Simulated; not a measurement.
# Zn3Cd2S5 and its competing phases

Computed with DFT PBE, scalar-relativistic, plane waves, PAW. All cells share a 420 eV cutoff and Γ-centred k meshes spaced at most about 0.3 Å⁻¹ (2π included). No spin polarisation.

The zero of energy is the elements' standard structures at the same level; no fitted shifts are applied.

These are static total energies at zero pressure. The reference form of S is held partly by dispersion forces, which this level lacks.

The competitors are the elements and 10 reference phases of this chemical system (from databases or known types, among them Cd2S, CdS, CdS2, Zn3Cd, Zn3CdS4, ZnCd3S4, ZnCdS2, ZnS), relaxed at the same level; other known phases may be missing.

The candidate was reached from: Zn and Cd ordered on zinc blende sites.

```
Zn Cd S
1.0
    -1.98111    1.98111   14.24050
     1.98111   -1.98111   14.24050
     1.98111    1.98111  -14.24050
Zn Cd S
3 2 5
Direct
  0.90766 0.90766 0.00000
  0.50000 0.50000 0.00000
  0.09234 0.09234 0.00000
  0.69422 0.69422 0.00000
  0.30578 0.30578 0.00000
  0.54614 0.04614 0.50000
  0.13815 0.63815 0.50000
  0.75000 0.25000 0.50000
  0.36185 0.86185 0.50000
  0.95386 0.45386 0.50000
```

The lowest competing mixture at this composition:

```json
{"phase": "CdS", "space group": "P6_3mc (No. 186)", "source": "COD", "share of atoms": "0.4000", "ΔE_f (eV/atom)": "-0.660"}
{"phase": "ZnS", "space group": "F-43m (No. 216)", "source": "COD", "share of atoms": "0.6000", "ΔE_f (eV/atom)": "-0.822"}
```

Question: What are the hull's energy here, the candidate's formation energy and its margin?

Answer: The hull lies at -0.757 eV/atom, the weighted sum of the last column. The candidate has -0.741 eV/atom, which is 16 meV/atom above it. The candidate matches no cell in the subsets of the Crystallography Open Database and the Materials Project at hand. Such a margin is small enough for a metastable phase. Whether it is a true minimum wasn't tested by phonons.
